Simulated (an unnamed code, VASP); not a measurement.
# In5GaAsP5: VASP beside the unnamed code

Aim: how closely do two programs agree when they are given the same cell, functional and k mesh? The cell is taken from a series of runs on this material, whose earlier steps may have relaxed, scaled, displaced or heated it; both programs get it as it stands.

Calculated with the unnamed code; plane waves, with VASP 6.6.1 beside it; PBEsol.

### Step 1. The starting structure

The cell holds 12 atoms: 5 In, 5 P, 1 Ga and 1 As. Cell: a = 4.133 Å, b = 4.125 Å, c = 17.537 Å, α = 90.0°, β = 90.0°, γ = 90.0°. It derives from InP. The structure's axis is c.

### Step 2. The unnamed code: single point, PBEsol, pair 1

The unnamed code runs on its PAW soft_1 files.

With cell and atoms fixed, the geometry can't cause a difference; cores, projectors, grids and the points listed under the comparison can.

The input, input.yaml:

```yaml
crystal:
  lattice:
    - [4.1332598782, 0.0, 0.0]
    - [0.0, 4.1253048562, 0.0]
    - [0.0, 0.0, 17.5367592594]
  atoms:
    - { symbol: In, position: [0.0, 0.0, 0.0409443277] }
    - { symbol: P, position: [0.5, 0.0, 0.1251862792] }
    - { symbol: In, position: [0.5, 0.5, 0.2098120849] }
    - { symbol: P, position: [0.0, 0.5, 0.2940255058] }
    - { symbol: In, position: [0.0, 0.0, 0.378538387] }
    - { symbol: P, position: [0.5, 0.0, 0.4627472475] }
    - { symbol: In, position: [0.5, 0.5, 0.5472457918] }
    - { symbol: P, position: [0.0, 0.5, 0.6314348115] }
    - { symbol: In, position: [0.0, 0.0, 0.7158660317] }
    - { symbol: P, position: [0.5, 0.0, 0.8007035066] }
    - { symbol: Ga, position: [0.5, 0.5, 0.8727902691] }
    - { symbol: As, position: [0.0, 0.5, 0.9499982473] }
kpoints:
  mp_grid: { grid: [6, 6, 2] }
hamiltonian:
  xc: pbesol
  pseudopotentials: { kind: paw, paw: { folder: soft_1 }, xc_functional: pbe }
scf:
  occupations: { method: fixed }
  n_extra_bands: 8
output:
  eigenvalues: true
  band_densities: [{ e_range: [-0.08, 0] }, { e_range: [0.38, 0.51] }]
  volumetric_format: npy
```

The run is started by

```console
$ dft run input.yaml --threads 3 --pin off --max-ram 92160MiB --backend cuda --events-out ev --progress --plain --runs-dir out --devices 1 --max-vram 13GiB
```

Numbers of over 12 decimals in the logs are rounded to 6 here.

The program printed:

```text
scf.n_extra_bands = 8 over 59 filled bands (N_el = 118.0): the run solves 67 bands
GPUs: using 1 of 1 available (devices: 1).
Engine: dft, x86_64-unknown-linux-gnu
Pseudopotentials: kind: paw
Pseudopotential: In, paw, valence charge 13, recommended cutoff 420 eV (normal), soft_1/In.paw
Pseudopotential: P, paw, valence charge 5, recommended cutoff 420 eV (normal), soft_1/P.paw
Pseudopotential: Ga, paw, valence charge 13, recommended cutoff 420 eV (normal), soft_1/Ga.paw
Pseudopotential: As, paw, valence charge 15, recommended cutoff 420 eV (normal), soft_1/As.paw
Functional definition: PBEsol
  exchange = pbesol_x
  correlation = pbesol_c
device memory: the entry about to start is reckoned to put 6.0 GiB on a device that reports 54.6 GiB free (of which the cap on the GPU budget leaves the run 13.0 GiB)
GPU FFT provider: cuFFT
GPU libraries: cuBLAS 13.8.2, cuFFT 12.4.0, cuSOLVER 12.3.4
Crystal: 12 atoms, lattice volume = 299.019 Å³
Basis set: ecut = 420 eV, 5803 PW (Γ)
Bands: 67, of which v1, the nominal top of the filled ones, is band 59 counted from 1 (58 counted from 0)
Symmetry: 4 space group operations
Space group: Pmm2 (ITA 25), of the structure as read, at distance tolerance 6.7e-5 Å
k-points: 32 of 72
Non-local potential: In, projectors of the file, l = 0: 2, l = 1: 2, l = 2: 2, l = 3: 1
Non-local potential: P, projectors of the file, l = 0: 2, l = 1: 2, l = 2: 1
Non-local potential: Ga, projectors of the file, l = 0: 2, l = 1: 2, l = 2: 3, l = 3: 1
Non-local potential: As, projectors of the file, l = 0: 2, l = 1: 2, l = 2: 3, l = 3: 1
PAW form: soft (Blöchl's): semilocal exchange-correlation on the pseudo side does not see the compensation charge
PAW frozen core: In, regenerated for the run's functional, and the local potential with it (the file was generated under x = pbe(κ = 0.804, μ = 0.219515), c = pbe(β = 0.066725))
PAW frozen core: P, regenerated for the run's functional, and the local potential with it (the file was generated under x = pbe(κ = 0.804, μ = 0.219515), c = pbe(β = 0.066725))
PAW frozen core: Ga, regenerated for the run's functional, and the local potential with it (the file was generated under x = pbe(κ = 0.804, μ = 0.219515), c = pbe(β = 0.066725))
PAW frozen core: As, regenerated for the run's functional, and the local potential with it (the file was generated under x = pbe(κ = 0.804, μ = 0.219515), c = pbe(β = 0.066725))
PAW one-centre angular grid: In, 590 points (default); XC on 64 Gauss nodes
PAW one-centre angular grid: P, 110 points (default); XC on 64 Gauss nodes
PAW one-centre angular grid: Ga, 590 points (default); XC on 64 Gauss nodes
PAW one-centre angular grid: As, 590 points (default); XC on 64 Gauss nodes
Initial density: superposition of atomic densities (chi_scale 0.1, normalization cell, long waves kept (reshape's long-wave potential 0.66 eV rms))
Initial wavefunctions: pseudopotential atomic-orbital guess
GPU buffer pool allocated for 108000 grid points (all kernels)
GPU transforms: local potential and band sums: pruned to the plane-wave sphere, on 27×27×120
Functional: x = pbesol(κ = 0.804, μ = 0.123457), c = pbesol(β = 0.046)
SCF iter   1: F=—  HF=-39888.044034 eV  |F-HF|=—  |Δ(HF+E_count)|=         —  Δρ=3.43e-2  dr2=7.70e0  ethr=3.10e-3  ⟨swp⟩=6.0  Hψ=8540  notcnv=0  defer=167
preconditioner: auto → Resta (q_TF=auto, 2.337 Å⁻¹)  ε∞=4.2  [insulator: Δε(μ)=0.443 eV  Ē_g=12.507 eV  n_scr=68 (ndim 8)  ℏωp=22.3 eV  f_vac=0.000  ε∞_Penn≈4.2]
SCF iter   2: F=—  HF=-39886.629221 eV  |F-HF|=—  |Δ(HF+E_count)|=    1.41e0  Δρ=1.93e-2  dr2=1.02e0  ethr=3.10e-3  ⟨swp⟩=3.6  Hψ=3351  notcnv=0  defer=149
SCF iter   3: F=—  HF=-39886.447380 eV  |F-HF|=—  |Δ(HF+E_count)|=   1.82e-1  Δρ=7.39e-3  dr2=2.07e-1  ethr=8.65e-4  ⟨swp⟩=2.4  Hψ=4278  notcnv=0  defer=182
SCF iter   4: F=—  HF=-39886.423582 eV  |F-HF|=—  |Δ(HF+E_count)|=   2.38e-2  Δρ=1.97e-3  dr2=1.75e-2  ethr=1.75e-4  ⟨swp⟩=3.4  Hψ=4110  notcnv=0  defer=189
SCF iter   5: F=—  HF=-39886.421542 eV  |F-HF|=—  |Δ(HF+E_count)|=   2.04e-3  Δρ=9.24e-4  dr2=2.92e-3  ethr=1.48e-5  ⟨swp⟩=3.0  Hψ=4234  notcnv=0  defer=191
SCF iter   6: F=—  HF=-39886.422501 eV  |F-HF|=—  |Δ(HF+E_count)|=   9.59e-4  Δρ=3.64e-4  dr2=5.87e-4  ethr=2.47e-6  ⟨swp⟩=2.1  Hψ=3854  notcnv=0  defer=192
SCF iter   7: F=—  HF=-39886.422951 eV  |F-HF|=—  |Δ(HF+E_count)|=   4.51e-4  Δρ=1.17e-4  dr2=4.50e-5  ethr=4.98e-7  ⟨swp⟩=2.0  Hψ=4011  notcnv=0  defer=190
SCF iter   8: F=—  HF=-39886.423248 eV  |F-HF|=—  |Δ(HF+E_count)|=   2.97e-4  Δρ=3.34e-5  dr2=3.40e-6  ethr=3.81e-8  ⟨swp⟩=2.4  Hψ=4027  notcnv=0  defer=189
SCF iter   9: F=—  HF=-39886.423253 eV  |F-HF|=—  |Δ(HF+E_count)|=   4.65e-6  Δρ=1.21e-5  dr2=5.62e-7  ethr=2.88e-9  ⟨swp⟩=2.6  Hψ=4004  notcnv=0  defer=190
SCF iter  10: F=—  HF=-39886.423253 eV  |F-HF|=—  |Δ(HF+E_count)|=   5.06e-7  Δρ=3.11e-6  dr2=1.32e-7  ethr=8.47e-11  ⟨swp⟩=15.4  Hψ=10542  notcnv=0
SCF iter  11: F=-39886.423253 eV  HF=-39886.423253 eV  |F-HF|=2.15e-9  |Δ(HF+E_count)|=   3.05e-8  Δρ=1.31e-6  dr2=1.10e-8  ethr=8.47e-11  ⟨swp⟩=3.0  Hψ=4665  notcnv=0
SCF 1 converged in 11 iterations: F = -39886.423253 eV  dr2 = 1.10e-8
  greatest PAW one-centre occupation: 0.999 electrons in one spin orbital (limit 2), on the As atom at site 11 (counted from 0), in its partial waves of l = 2
device memory: the entry about to start is reckoned to put 1.4 GiB on a device that reports 48.5 GiB free (of which the cap on the GPU budget leaves the run 13.0 GiB)
NSCF: frozen V_eff on 1 k-points
SCF converged after 11 iterations
Free energy (F): -39886.423253 eV
Harris-Foulkes:  -39886.423253 eV  (|F-HF|=2.15e-9)
Internal energy: -39886.423253 eV  (E = F + TS)
E sigma→0 (E₀):  -39886.423253 eV
Fermi energy:    7.038258 eV
--- Per-component energies (eV) ---
  E_band       = -604.213823
  E_kinetic    = 1647.086243
  E_local      = -11927.598214  (includes V_loc(G=0)·N_el)
  E_nonlocal   = 1321.346110
  E_hartree    = 5593.081678
  E_xc         = -1199.698718
  E_vxc        = -880.520725  (∫ρ·V_xc dr)
  E_paw        = -27332.964230  (= ΣΔE_a)
  E_vpaw       = -1950.690722  (= ΣTr[D̂ρ^β])
  E_aug_tail   = 0.000477  (compensation charges beyond the density's cutoff)
  E_ewald      = -7990.916007
  E_core_change = 3.239407  (= ΣΔE_core)
  E_smearing   = -0.000000  (= −TS)
  E_closure    = -0.000000  (closes the sum)
  Σ components = -39886.423253   (vs F -39886.423253, Δ=0.00e0)
--- Band table (eV; the first three rows and the last of 32) ---
  k-point 0: bands = [... 55 lower, 6.3041, 6.9289, 6.9715, 7.0383, 7.4660, 8.5103, 8.6429, 8.8408, ... 4 higher]
  k-point 1: bands = [... 55 lower, 6.6495, 6.6556, 6.7507, 6.8721, 8.2586, 8.4286, 8.6773, 8.7079, ... 4 higher]
  k-point 2: bands = [... 55 lower, 6.2141, 6.2990, 6.4404, 6.8667, 8.6461, 8.8626, 9.0428, 9.2019, ... 4 higher]
  k-point 31: bands = [... 55 lower, 4.3937, 4.4082, 4.4880, 4.5380, 8.8912, 8.9939, 9.0319, 9.1716, ... 4 higher]
--- Band densities, each state counted as filled ---
  window                                       electrons  max residual (eV)  cut levels
  e_range: [-0.08, 0]                           0.055556             9.4e-6           0
  e_range: [0.38, 0.51]                         0.027778             1.8e-6           0
```

The job ended after 9.1 s (1 × NVIDIA H100 80GB HBM3 (shared by up to 6 runs) with 3 threads of AMD EPYC 7R13 (Zen 3), shared host; peak memory 1.2 GiB).

Reading the cycles: dr2 is the Hartree energy of the density residual (eV), the measure of convergence; HF is the Harris–Foulkes estimate of the energy, which meets the free energy F at convergence.

### Step 3. VASP: single point, PBEsol, pair 1

The same cell, functional and mesh now go to VASP, with its own data sets.

Lines of VASP's logs that name or quote its potential files are left out.

The input, INCAR:

```
SYSTEM = In5GaAsP5
PREC = Accurate
ENCUT = 400
EDIFF = 1E-06
NELM = 120
ISMEAR = 0
SIGMA = 0.01
LREAL = .FALSE.
ALGO = Normal
GGA = PS
NBANDS = 66
LORBIT = 11
LWAVE = .FALSE.
LCHARG = .FALSE.
ISIF = 2
LASPH = .TRUE.
GGA_COMPAT = .FALSE.
EFERMI = MIDGAP
KPAR = 2
```

The input, POSCAR:

```
In5GaAsP5
1.0
    4.1332598782      0.0000000000      0.0000000000
    0.0000000000      4.1253048562      0.0000000000
    0.0000000000      0.0000000000     17.5367592594
In P Ga As
5 5 1 1
Direct
    0.0000000000      1.0000000000      0.0409443277
    0.5000000000      0.5000000000      0.2098120849
    0.0000000000      1.0000000000      0.3785383870
    0.5000000000      0.5000000000      0.5472457918
    0.0000000000      1.0000000000      0.7158660317
    0.5000000000      1.0000000000      0.1251862792
    0.0000000000      0.5000000000      0.2940255058
    0.5000000000      1.0000000000      0.4627472475
    0.0000000000      0.5000000000      0.6314348115
    0.5000000000      1.0000000000      0.8007035066
    0.5000000000      0.5000000000      0.8727902691
    0.0000000000      0.5000000000      0.9499982473
```

The input, KPOINTS:

```
Automatic mesh
0
Gamma
6 6 2
0 0 0
```

PAW data sets: In_d, P, Ga_d and As (PBE family, release 64).

The run is started by

```console
$ mpirun -np 2 vasp_std
```

The program printed:

```text
[banner, memory and clock lines left out]
running    2 mpi-ranks, on    1 nodes
 distrk:  each k-point on    1 cores,    2 groups
 distr:  one band on    1 cores,    1 groups

 POSCAR found type information on POSCAR InP GaAs
 POSCAR found :  4 types and      12 ions
|                                                                             |
|               ----> ADVICE to this user running VASP <----                  |
|                                                                             |
|     You enforced a specific xc type in the INCAR file but a different       |
|     [... a line on the potential file left out ...]
|     I HOPE YOU KNOW WHAT YOU ARE DOING!                                     |
|                                                                             |

 LDA part: xc-table for (Slater+PW92), standard interpolation
 POSCAR, INCAR and KPOINTS ok, starting setup
 FFT: planning ... GRIDC
 FFT: planning ... GRID_SOFT
 FFT: planning ... GRID
 WAVECAR not read
 entering main loop
       N       E                     dE             d eps       ncg     rms          rms(c)
DAV:   1     0.103642107453E+04    0.10364E+04   -0.40197E+04  4264   0.167E+03
DAV:   2     0.117969750777E+03   -0.91845E+03   -0.89260E+03  4248   0.472E+02
DAV:   3    -0.449928449798E+02   -0.16296E+03   -0.15658E+03  4942   0.205E+02
DAV:   4    -0.564672015266E+02   -0.11474E+02   -0.11363E+02  5158   0.531E+01
DAV:   5    -0.569846539054E+02   -0.51745E+00   -0.51653E+00  6232   0.110E+01    0.135E+01
DAV:   6    -0.549658582293E+02    0.20188E+01   -0.42477E+00  5658   0.184E+01    0.715E+00
DAV:   7    -0.548166909952E+02    0.14917E+00   -0.20764E+00  6618   0.602E+00    0.221E+00
DAV:   8    -0.547924146697E+02    0.24276E-01   -0.41130E-01  5748   0.480E+00    0.115E+00
DAV:   9    -0.547872331253E+02    0.51815E-02   -0.38608E-02  5798   0.194E+00    0.577E-01
DAV:  10    -0.547879607318E+02   -0.72761E-03   -0.56724E-03  5864   0.340E-01    0.201E-01
DAV:  11    -0.547880994400E+02   -0.13871E-03   -0.52204E-04  5622   0.170E-01    0.672E-02
DAV:  12    -0.547880940990E+02    0.53410E-05   -0.11435E-04  6232   0.647E-02    0.385E-02
DAV:  13    -0.547881033940E+02   -0.92950E-05   -0.25593E-05  4818   0.320E-02    0.195E-02
DAV:  14    -0.547881037732E+02   -0.37915E-06   -0.32428E-06  4472   0.122E-02
   1 F= -.54788104E+02 E0= -.54788104E+02  d E =0.000000E+00
```

OUTCAR, selected parts (step 3):

```text
ion  position               nearest neighbor table
   1  0.000  0.000  0.041-   6 2.54   6 2.54  12 2.61  12 2.61
   2  0.500  0.500  0.210-   7 2.54   7 2.54   6 2.54   6 2.54
   3  0.000  0.000  0.379-   7 2.54   7 2.54   8 2.54   8 2.54
   4  0.500  0.500  0.547-   8 2.54   8 2.54   9 2.54   9 2.54
   5  0.000  0.000  0.716-   9 2.54   9 2.54  10 2.55  10 2.55
   6  0.500  0.000  0.125-   1 2.54   1 2.54   2 2.54   2 2.54
   7  0.000  0.500  0.294-   3 2.54   3 2.54   2 2.54   2 2.54
   8  0.500  0.000  0.463-   4 2.54   4 2.54   3 2.54   3 2.54
   9  0.000  0.500  0.631-   5 2.54   5 2.54   4 2.54   4 2.54
  10  0.500  0.000  0.801-  11 2.42  11 2.42   5 2.55   5 2.55
  11  0.500  0.500  0.873-  10 2.42  10 2.42  12 2.47  12 2.47
  12  0.000  0.500  0.950-  11 2.47  11 2.47   1 2.61   1 2.61

  LATTYP: Found a simple orthorhombic cell.
 ALAT       =     4.1253048562
 B/A-ratio  =     1.0019283477
 C/A-ratio  =     4.2510214083

 Subroutine GETGRP returns: Found  4 space group operations
 (whereof  4 operations were pure point group operations)

The static configuration has the point symmetry C_2v.

 Found     32 irreducible k-points:

   k-points           NKPTS =     32   k-points in BZ     NKDIM =     32   number of bands    NBANDS=     66

   dimension x,y,z NGX =    28 NGY =   28 NGZ =  120
   dimension x,y,z NGXF=    56 NGYF=   56 NGZF=  240

   ENCUT  =  400.0 eV  29.40 Ry    5.42 a.u.   6.74  6.73 28.60*2*pi/ulx,y,z

   NELECT =     108.0000    total number of electrons

 k-points in reciprocal lattice and weights: Automatic mesh
   0.00000000  0.00000000  0.00000000       0.014
   0.16666667  0.00000000  0.00000000       0.028
   0.33333333  0.00000000  0.00000000       0.028
   0.50000000  0.00000000  0.00000000       0.014
   0.00000000  0.16666667  0.00000000       0.028
   0.16666667  0.16666667  0.00000000       0.056
   0.33333333  0.16666667  0.00000000       0.056
   0.50000000  0.16666667  0.00000000       0.028
   0.00000000  0.33333333  0.00000000       0.028
[...]
0.33333333  0.50000000  0.50000000       0.028
   0.50000000  0.50000000  0.50000000       0.014

 average (electrostatic) potential at core
       1 -95.7695       2 -95.7979       3 -95.7970       4 -95.7940       5 -95.7802
       6 -83.0659       7 -83.0535       8 -83.0507       9 -83.0500      10 -83.1614
      11 -65.0648      12 -48.8739

 E-fermi :   5.1062

 k-point     1 :       0.0000    0.0000    0.0000
  band No.  band energies     occupation
    ...
     50       4.0369      2.00000
     51       4.1562      2.00000
     52       4.7815      2.00000
     53       4.8243      2.00000
     54       4.8917      2.00000
     55       5.3207      0.00000
     56       6.3607      0.00000
     57       6.4928      0.00000
     58       6.6916      0.00000
     59       6.9081      0.00000
    ...

 k-point     2 :       0.1667    0.0000    0.0000
  band No.  band energies     occupation
    ...
     50       4.0517      2.00000
     51       4.0958      2.00000
     52       4.1954      2.00000
     53       4.2794      2.00000
     54       4.7989      2.00000
     55       6.3453      0.00000
     56       6.7314      0.00000
     57       6.9594      0.00000
     58       7.0348      0.00000
     59       7.1721      0.00000
    ...

 k-point     3 :       0.3333    0.0000    0.0000
  band No.  band energies     occupation
    ...
     50       3.9442      2.00000
     51       4.0025      2.00000
     52       4.0460      2.00000
     53       4.1914      2.00000
     54       4.5062      2.00000
     55       6.0862      0.00000
     56       6.3613      0.00000
     57       6.9471      0.00000
     58       7.3657      0.00000
     59       7.3795      0.00000
    ...

  Total       -0.0414132     -0.1293158     -0.0529473      0.0000000      0.0000000      0.0000000
  in kB       -0.2218969     -0.6928899     -0.2836982      0.0000000      0.0000000      0.0000000
  external PRESSURE =      -0.3994950 kB  Pullay stress =       0.0000000 kB

  energy-cutoff  :      400.00
  volume of cell :      299.02
      direct lattice vectors                 reciprocal lattice vectors
     4.133259878  0.000000000  0.000000000     0.241939783  0.000000000  0.000000000
     0.000000000  4.125304856  0.000000000     0.000000000  0.242406327  0.000000000
     0.000000000  0.000000000 17.536759259     0.000000000  0.000000000  0.057023079

 POSITION                                       TOTAL-FORCE (eV/Angst)
 -----------------------------------------------------------------------------------
      0.00000      0.00000      0.71803         0.000000      0.000000      0.002258
      2.06663      2.06265      3.67942         0.000000      0.000000     -0.002336
      0.00000      0.00000      6.63834         0.000000      0.000000     -0.004758
      2.06663      2.06265      9.59692         0.000000      0.000000     -0.001870
      0.00000      0.00000     12.55397         0.000000      0.000000     -0.004317
      2.06663      0.00000      2.19536         0.000000      0.000000      0.004760
      0.00000      2.06265      5.15625         0.000000      0.000000      0.002164
      2.06663      0.00000      8.11509         0.000000      0.000000      0.002990
      0.00000      2.06265     11.07332         0.000000      0.000000      0.001447
      2.06663      0.00000     14.04174         0.000000      0.000000      0.013227
      2.06663      2.06265     15.30591         0.000000      0.000000     -0.021710
      0.00000      2.06265     16.65989         0.000000      0.000000      0.008145
 -----------------------------------------------------------------------------------
    total drift:                                0.000000      0.000000     -0.001891

  FREE ENERGIE OF THE ION-ELECTRON SYSTEM (eV)
  ---------------------------------------------------
  free  energy   TOTEN  =       -54.7881037732 eV

  energy  without entropy=      -54.7881037732  energy(sigma->0) =      -54.78810377

 total charge
# of ion       s       p       d       tot
------------------------------------------
    1        0.839   0.769   9.894  11.502
    2        0.830   0.772   9.900  11.502
    3        0.829   0.773   9.900  11.502
    4        0.829   0.773   9.900  11.503
    5        0.831   0.776   9.898  11.505
    6        1.029   1.475   0.000   2.503
    7        1.028   1.477   0.000   2.505
    8        1.028   1.477   0.000   2.505
    9        1.028   1.478   0.000   2.505
   10        1.028   1.465   0.000   2.493
   11        0.871   0.762   9.996  11.629
   12        1.216   1.577   0.026   2.819
--------------------------------------------------
tot         11.385  13.573  59.514  84.472

[... 3 further parts left out ...]
```

The run ends at a pressure of -0.04 GPa, with forces up to 0.022 eV/Å.

### Step 4. Side by side

Known differences besides the potentials themselves: fixed occupations in the unnamed code, narrow Gaussian smearing in VASP; the data sets hold 118 valence electrons in the unnamed code (on its PAW soft_1 files) and 108 in VASP; the cutoff is 420 eV in the unnamed code and 400 eV in VASP; the unnamed code makes its cores anew for this functional, VASP keeps those of its PBE data sets. Total energies have different zeros and are not compared.

Both answers:

| quantity | unnamed code | VASP | difference |
| --- | --- | --- | --- |
| gap on the k mesh (eV) | 0.428 | 0.429 | -0.001 |

A gap on the mesh is an upper bound, since the band edges may lie between its points.

(Part 1 of 2 ends here.)

[Lines on the potential files, build, host, timing and source positions are cut from VASP's logs without a mark.]

[Logs are printed without paths, hosts, clocks, repeated set-up lines and the standing remarks that a program may print on its own settings, such as how far it seeks lower states.]

[Hosts, paths, dates, database ids (printed as entryN), source tags and the programs' standing remarks are cut or masked in the printed files.]

[VASP runs that did not converge can be left out without a line of their own.]
